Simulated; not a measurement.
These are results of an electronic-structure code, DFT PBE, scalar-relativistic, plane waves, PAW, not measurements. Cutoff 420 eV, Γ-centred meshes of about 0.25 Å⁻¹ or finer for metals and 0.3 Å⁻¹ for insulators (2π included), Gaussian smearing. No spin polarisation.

All energies are static (0 K, no zero-point motion).

Two relaxed structures of SiSn5:

A.

```xyz
6
Lattice="5.4994 0.0000 0.0000 -2.7497 4.7626 0.0000 0.0000 0.0000 6.0529" Properties=species:S:1:pos:R:3 pbc="T T T"
Si    0.0000    0.0000    0.0000
Sn    0.0000    3.1751    0.0000
Sn    0.0000    3.1751    3.0265
Sn    0.0000    0.0000    3.0265
Sn    2.7497    1.5875    0.0000
Sn    2.7497    1.5875    3.0265
```

B.

```xyz
12
Lattice="4.5684 0.0000 0.0000 -2.2842 3.9563 0.0000 0.0000 0.0000 22.5031" Properties=species:S:1:pos:R:3 pbc="T T T"
Si    0.0000    2.6376    0.2876
Si    2.2842    1.3188   22.2155
Sn    0.0000    2.6376    2.9227
Sn    2.2842    1.3188   19.5804
Sn    0.0000    0.0000   18.5429
Sn    0.0000    0.0000   15.6798
Sn    0.0000    0.0000    3.9602
Sn    0.0000    0.0000    6.8233
Sn    2.2842    1.3188    7.8641
Sn    2.2842    1.3188   10.7308
Sn    0.0000    2.6376   14.6391
Sn    0.0000    2.6376   11.7723
```

**Question.** Which would you expect to be lower, and how large is the difference?

**Answer.** B is lower, by 57 meV/atom. A has space group P6/mmm (No. 191), 26.4 Å³/atom and no gap on its mesh; B has Si and Sn ordered on diamond sites, space group P-3m1 (No. 164), 33.9 Å³/atom and no gap. Counting Sn atoms around Si (those within 1.25 times the shortest such distance or 1.15 times the sum of covalent radii; the shortest distance is added where it is long for a bond), A has Si 8 from 3.0 Å and B has Si 1. The lower one is the more open, so pressure narrows the difference. Even the lower one lies +0.12 eV/atom against the reference forms of the elements (uncorrected), so neither is stable at this level. In A, around Si lie 8 Sn at 3.03–3.18 Å; Sn on a site of symmetry -6m2 is surrounded by 5 Sn at 3.03–3.18 Å and 3 Si at 3.18 Å; around Sn on a second site of symmetry -6m2 lie 8 Sn at 3.03–3.18 Å; 1 more site not described. In B, around Si lie 1 Sn at 2.64 Å and 3 Si at 2.70 Å; around Sn on its first site lie 1 Si at 2.64 Å and 3 Sn at 2.83 Å; Sn on its second site is surrounded by 4 Sn at 2.83–2.86 Å; 3 more sites not described. Both come from trial cells of a structure search.

The zero gap of P-3m1 may come from the functional, which often closes small gaps. With atoms moved at random, A went lower on a coarse mesh, which no converged run confirmed. With atoms moved at random, B came back.

The preference for B reflects directional sp³ bonding, which silicon favours strongly and tin only weakly. On the dense lattice of A, silicon occupies a tin-sized site, and even its nearest contacts, at 3.03 Å, are much longer than a normal Si–Sn single bond. Eight neighbours then probably compensate poorly for the lost covalent bonds.

B keeps the tetrahedral network but pays for the size mismatch. Its silicon atoms form a bilayer stretched to fit the tin lattice, with Si–Si contacts of 2.70 Å that are well beyond a normal bond, while the Si–Sn and Sn–Sn bonds stay near their usual lengths. This strain probably accounts for much of the positive energy against the elements, in line with the known poor miscibility of silicon and tin. The missing gap in B need not signal ordinary metallic bonding, since grey tin is itself a zero-gap semimetal. Whether silicon dispersed over the diamond sites would lie lower than this bilayer remains open.

Wall-clock times, where recorded: PBE cell relaxation (2 runs, 6 to 12 atoms), 12 s to 2.1 min each on one thread; PBE phonon run, 43 min on 3 threads. They ran on AMD EPYC 9R45 (Zen 5). Launch command of the longest: `dft run input.yaml --threads 3 --pin off --max-ram 7680MiB --backend cpu --events-out ev --progress --plain --runs-dir out`. This isn't a like-for-like benchmark. The hosts were shared, and the program was a development build.
